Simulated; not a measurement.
Theory: DFT PBE, scalar-relativistic, plane waves, PAW. All cells share a 420 eV cutoff and Γ-centred k meshes spaced at most about 0.3 Å⁻¹ (about 0.25 or finer for metals, 2π included). No spin polarisation in the final relaxations.

Temperature and zero-point effects are left out. All come from trial cells, and lower structures may exist.

Question: Which of these relaxed structures of Rb3Cu is the lowest in energy?
A.

```xyz
4
Lattice="6.8783 0.0000 0.0000 0.0000 6.8783 0.0000 0.0000 0.0000 6.8783" Properties=species:S:1:pos:R:3 pbc="T T T"
Rb    3.4392    0.0000    0.0000
Rb    0.0000    3.4392    0.0000
Rb    0.0000    0.0000    3.4392
Cu    0.0000    0.0000    0.0000
```

B.

```xyz
4
Lattice="0.0000 4.7461 4.7461 4.7461 0.0000 4.7461 4.7461 4.7461 0.0000" Properties=species:S:1:pos:R:3 pbc="T T T"
Rb    7.1192    7.1192    7.1192
Rb    2.3731    2.3731    2.3731
Rb    0.0000    0.0000    0.0000
Cu    4.7461    4.7461    4.7461
```

Answer: A. It has the ReO3 type, space group Pm-3m (No. 221); the next, B, with the BiF3 (D0_3) type, space group Fm-3m (No. 225), lies 39 meV/atom higher. Counting all near atoms (those within 1.25 times the shortest distance at each site; a plus sign parts nearer from farther groups), the lowest has Rb 2, Cu 6 and the next has Rb 8+6, Cu 8+6. Even the lowest lies +0.33 eV/atom against the elements.

Cells relaxed within their symmetry can be saddle points. Some candidate types were left out of the draw beforehand, so a known form may be missing.

Of two of the runs behind this (PBE cell relaxation; inputs of 4 atoms), the shorter needed 67 s of wall time and the longer 87 s, on one thread of Arm Neoverse V1. Launch command: `dft run input.yaml --threads 1 --pin off --max-ram 2048MiB --backend cpu --events-out ev --progress --plain --runs-dir out`. The hosts were shared with other jobs. The program was a development build.
